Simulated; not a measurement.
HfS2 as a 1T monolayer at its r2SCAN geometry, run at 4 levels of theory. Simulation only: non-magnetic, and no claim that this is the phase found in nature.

The PBE+SOC input:
```yaml
crystal:
  lattice:
    - [3.6489764716, 0.0, 0.0]
    - [-1.8244882358, 3.1601063222, 0.0]
    - [0.0, 0.0, 30.4302746848]
  atoms:
    - { symbol: Hf, position: [0.0, 0.0, 0.2957580927] }
    - { symbol: S, position: [0.3333333333, 0.6666666667, 0.3428010837] }
    - { symbol: S, position: [0.6666666667, 0.3333333333, 0.2487151017] }
  periodic: [true, true, false]
kpoints:
  mp_grid: { grid: [12, 12, 1] }
  band_path:
    path: [[0.0, 0.0, 0.0], [0.5, 0.0, 0.0], [0.3333333333, 0.3333333333, 0.0]]
    npoints: 1
hamiltonian:
  xc: pbe
scf:
  occupations: { method: fixed }
  n_extra_bands: 8
magnetization:
  noncollinear: true
  spin_orbit: true
output:
  forces: true
  stress: true
  eigenvalues: true
```

Main results, then, where recorded, the levels near the gap in eV from the Fermi energy (columns number the bands from 0), one row a point of the path (Γ, M, K):
```
Crystal: 3 atoms, lattice volume = 350.896 Å³
Symmetry: 12 space group operations + 12 with time reversal
Magnetic group: BNS 164.86 (UNI 1316)
```
```
Basis set: ecut = 420 eV, 6785 PW (Γ)
Bands: 46, of which v1, the nominal top of the filled ones, is band 38 counted from 1 (37 counted from 0)
k-points: 19 of 144
Free energy (F): -17548.839486 eV
Fermi energy:    -6.337870 eV
--- Forces (eV/Å), atoms counted from 1 ---
  atom   1  Hf      0.00000      0.00000      0.00000
  atom   2  S       0.00000      0.00000      0.17634
  atom   3  S       0.00000      0.00000    -0.17634
--- 2D stress c σ (N/m, compression-positive) ---
        0.412953       0.000000       0.000000
        0.000000       0.412953       0.000000
        0.000000       0.000000       0.000000
  P = ½ c Tr σ = 0.4130 N/m
```
```tsv
band_30	band_31	band_32	band_33	band_34	band_35	band_36	band_37	band_38	band_39	band_40	band_41	band_42	band_43
-2.705	-2.705	-0.886	-0.886	-0.137	-0.137	0.000	0.000	1.983	1.983	2.018	2.018	2.852	2.852
-2.475	-2.475	-2.287	-2.287	-1.354	-1.354	-1.077	-1.077	1.280	1.280	3.919	3.919	4.190	4.190
-3.384	-3.384	-1.897	-1.897	-1.864	-1.864	-1.768	-1.768	2.696	2.696	3.492	3.492	3.734	3.734
```

PBE+SOC gives an indirect gap of 1.28 eV, from Γ to M; the least direct gap is 1.98 eV at Γ.

Problem. Another run on the same cell gave
```
Basis set: ecut = 500 eV, 8991 PW (Γ)
Bands: 23, of which v1, the nominal top of the filled ones, is band 19 counted from 1 (18 counted from 0)
k-points: 19 of 144
Free energy (F): -17550.059445 eV
Fermi energy:    -6.733690 eV
--- Forces (eV/Å), atoms counted from 1 ---
  atom   1  Hf      0.00000      0.00000      0.00000
  atom   2  S       0.00000      0.00000      0.00099
  atom   3  S       0.00000      0.00000    -0.00099
--- 2D stress c σ (N/m, compression-positive) ---
       -0.007802       0.000000       0.000000
        0.000000      -0.007802       0.000000
        0.000000       0.000000       0.000000
  P = ½ c Tr σ = -0.0078 N/m
```
```tsv
band_15	band_16	band_17	band_18	band_19	band_20	band_21
-2.752	-0.807	0.000	0.000	2.420	2.420	3.309
-2.493	-2.249	-1.260	-1.115	1.693	4.500	4.576
-3.464	-1.844	-1.844	-1.776	3.167	4.077	4.077
```
Which level of theory and mesh gave it?

Solution. It is r2SCAN, on 12×12×1; the blocks that differ from the first input, but for the band path:
```yaml
hamiltonian:
  xc: r2scan
scf:
  occupations: { method: fixed }
  n_extra_bands: 4
```
(magnetization left out)
With r2SCAN the valence top lies at Γ and the conduction bottom at M, 1.69 eV higher; the smallest vertical gap, at Γ, is 2.42 eV. The mean stress is close to zero (-0.01 N/m).

Problem. Another run on the same cell gave
```
Basis set: ecut = 420 eV, 6785 PW (Γ)
Bands: 23, of which v1, the nominal top of the filled ones, is band 19 counted from 1 (18 counted from 0)
k-points: 7 of 36
hybrid outer 1: dexx = +1.626e-2 eV, tail = 1.16e-3 eV
hybrid outer 2: dexx = +1.878e-6 eV, tail = 8.11e-8 eV, Δε = 5.91e-3 eV, ΔF = 1.62e-2 eV/Å
hybrid outer 3: dexx = +1.687e-9 eV, tail = 4.32e-9 eV, Δε = 1.59e-4 eV, ΔF = 1.20e-4 eV/Å
Free energy (F): -17531.883231 eV
Fermi energy:    -7.058767 eV
--- Forces (eV/Å), atoms counted from 1 ---
  atom   1  Hf      0.00000      0.00000      0.00000
  atom   2  S       0.00000      0.00000      0.01619
  atom   3  S       0.00000      0.00000    -0.01619
--- 2D stress c σ (N/m, compression-positive) ---
        0.107248       0.000000       0.000000
        0.000000       0.107248       0.000000
        0.000000       0.000000       0.000000
  P = ½ c Tr σ = 0.1072 N/m
```
```tsv
band_15	band_16	band_17	band_18	band_19	band_20	band_21
-2.935	-0.871	0.000	0.000	3.034	3.034	3.926
-2.666	-2.419	-1.378	-1.216	2.190	5.278	5.294
-3.751	-1.995	-1.995	-1.957	3.800	4.766	4.766
```
Which level of theory and mesh gave it?

Solution. It is HSE06, judged by the exchange loop and the size of the gap (a near hybrid could fit too), on 6×6×1; the blocks that differ from the first input, but for the band path:
```yaml
kpoints:
  mp_grid: { grid: [6, 6, 1] }
hamiltonian:
  xc: hse06
scf:
  occupations: { method: fixed }
  n_extra_bands: 4
```
(magnetization left out)
The HSE06 gap is indirect, 2.19 eV (Γ to M), below the direct gap of 3.03 eV at Γ. The mean stress, +0.1 N/m, is small, and the program warns that its thresholds are loose for a hybrid's stress.

Problem. In the first input these blocks are replaced (the band path and keys that only write files left aside):
```yaml
kpoints:
  mp_grid: { grid: [6, 6, 1] }
hamiltonian:
  xc: hse06
output:
  eigenvalues: true
```
What comes out?

Solution.
```
Basis set: ecut = 420 eV, 6785 PW (Γ)
Bands: 46, of which v1, the nominal top of the filled ones, is band 38 counted from 1 (37 counted from 0)
k-points: 7 of 36
Exchange kernel: α = 0.2500, screened, ω = 0.2079 Å⁻¹, Wigner–Seitz truncation, v(0) = 1046.3994 eV·Å³, q-mesh 6×6×1
hybrid outer 1: dexx = +1.629e-2 eV, tail = 1.15e-3 eV
hybrid outer 2: dexx = +1.756e-6 eV, tail = 2.33e-7 eV, Δε = 5.94e-3 eV
Free energy (F): -17533.777005 eV
Fermi energy:    -6.974587 eV
```
```tsv
band_30	band_31	band_32	band_33	band_34	band_35	band_36	band_37	band_38	band_39	band_40	band_41	band_42	band_43
-3.003	-3.003	-0.965	-0.965	-0.164	-0.164	0.000	0.000	2.930	2.930	2.970	2.970	3.885	3.885
-2.747	-2.747	-2.500	-2.500	-1.535	-1.535	-1.228	-1.228	2.112	2.112	5.089	5.089	5.343	5.343
-3.747	-3.747	-2.116	-2.116	-2.071	-2.071	-2.003	-2.003	3.717	3.717	4.578	4.578	4.813	4.813
```
With HSE06+SOC the valence top lies at Γ and the conduction bottom at M, 2.11 eV higher; the smallest vertical gap, at Γ, is 2.93 eV.

The hybrids run on coarser meshes, which limits their stresses and small splittings of levels.

Totals of different functionals, or with and without spin-orbit coupling, can't be compared.

Only the levels marked +SOC include spin-orbit coupling.

The meshes of the hybrids are coarse, so their gaps aren't converged to the digits shown.
